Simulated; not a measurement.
# Na started on an O site next to O started in the widest void in rutile SiO2, 73 atoms, charge +1

All numbers come from an electronic-structure code (PAW, plane waves, no spin–orbit coupling) at the single k point (¼, ¼, ¼) without its symmetry partners. The atoms were relaxed with PBEsol in a fixed cell; other functionals are single points on those atoms unless said otherwise. The valence top and gap of the host come from its small cell on a dense mesh, with the band extrema sought between the mesh points, lined up by the mean potential, PBEsol gap 5.35 eV, r²SCAN gap 6.36 eV. The charge correction uses an assumed dielectric constant of 11.

Cell: a = 8.389 Å, b = 8.389 Å, c = 8.036 Å, α = 90.00°, β = 90.00°, γ = 90.00°.

Nearest atoms after relaxation, from the placed atom (for vacancies from the middle of the vacant sites): O at 1.96 Å, O at 2.03 Å, O at 2.04 Å, O at 2.07 Å, O at 2.07 Å, Si at 2.31 Å, Si at 2.40 Å, Si at 2.40 Å.

Chemical potentials μ are those of reference phases of the elements at zero temperature by the same functional (the usual solids, diamond for C, grey Sn, and the molecules H2, N2, O2, F2, Cl2, Br2 and S8).

| functional | E(defect) − E(host) − Σ nμ + q·E_VBM (eV) | monopole (eV) | alignment (eV) | formation energy at E_F = VBM (eV) | moment (μB) | wall time, shared host |
| --- | --- | --- | --- | --- | --- | --- |
| PBEsol | 12.92 | 0.22 | 0.06 | 13.20 | 0 (no spin) | 30 s on NVIDIA GB300 (relaxation) |

Question: Estimate the formation energy and moment that r²SCAN gives on these atoms.

Answer: 13.59 eV at E_F = VBM (13.31 eV before the monopole term 0.22 eV and the alignment 0.06 eV), moment 0 (no spin).

r²SCAN one-electron levels near the gap (the ten most localised at most), from the host's valence top, not corrected for the charge's images:

| level (eV) | spin | filling | atoms sharing it | element of the atom with most weight |
| --- | --- | --- | --- | --- |
| -0.18 | both | 2.00 | 40.8 | spread |
| 0.36 | both | 2.00 | 4.1 | O |
| 1.72 | both | 2.00 | 7.9 | Si |
| 5.79 | both | 0.00 | 6.8 | Si |
| 6.11 | both | 0.00 | 6.3 | Si |

All elements are taken at their own reference at once; growth conditions shift these energies, within the limits that competing phases set.

One k point and a cell of this size can leave errors of several tenths of an eV in such numbers.
